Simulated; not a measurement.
Method: DFT PBE, scalar-relativistic, plane waves, PAW. Settings: cutoff 420 eV, Γ-centred meshes spaced at most about 0.3 Å⁻¹, and about 0.25 Å⁻¹ or finer for metals (2π included), Gaussian smearing. No spin polarisation.

Temperature and zero-point effects are left out.

Question: Order these relaxed structures of Ca2AlO2 by energy, lowest first, with the energy over the lowest of them.
A.

```
CELL_PARAMETERS angstrom
3.82826 0.00000 0.00000
-1.91413 3.31537 0.00000
0.00000 0.00000 8.42292
ATOMIC_POSITIONS crystal
Ca 0.33333 0.66667 0.85279
Ca 0.66667 0.33333 0.14721
Al 0.00000 0.00000 0.50000
O 0.33333 0.66667 0.13598
O 0.66667 0.33333 0.86402
```

B.

```
CELL_PARAMETERS angstrom
4.50440 0.00000 0.00000
0.00000 4.50440 0.00000
0.00000 0.00000 4.43109
ATOMIC_POSITIONS crystal
Ca 0.00000 0.50000 0.50000
Ca 0.50000 0.00000 0.50000
Al 0.00000 0.00000 0.00000
O 0.00000 0.50000 0.00000
O 0.50000 0.00000 0.00000
```

Answer: A (0 meV/atom), B (511 meV/atom). Forms: A P-3m1; B P4/mmm. Counting O atoms around Al and Ca (those within 1.25 times the shortest such distance or 1.15 times the sum of covalent radii; the shortest distance is added where it is long for a bond): A has Ca 4, Al 6 from 3.8 Å; B has Ca 2, Al 4 from 2.3 Å. Both come from invented guesses.

In P-3m1, P4/mmm an odd number of electrons in the primitive cell allows no gap without spin; a larger cell or a magnetic state could open one. A magnetic state wasn't ruled out in cells without spin, among them P-3m1, P4/mmm. Cells relaxed within their symmetry can be saddle points. Some structure types and database cells were kept out of the candidates from the start, so a known form may be missing.
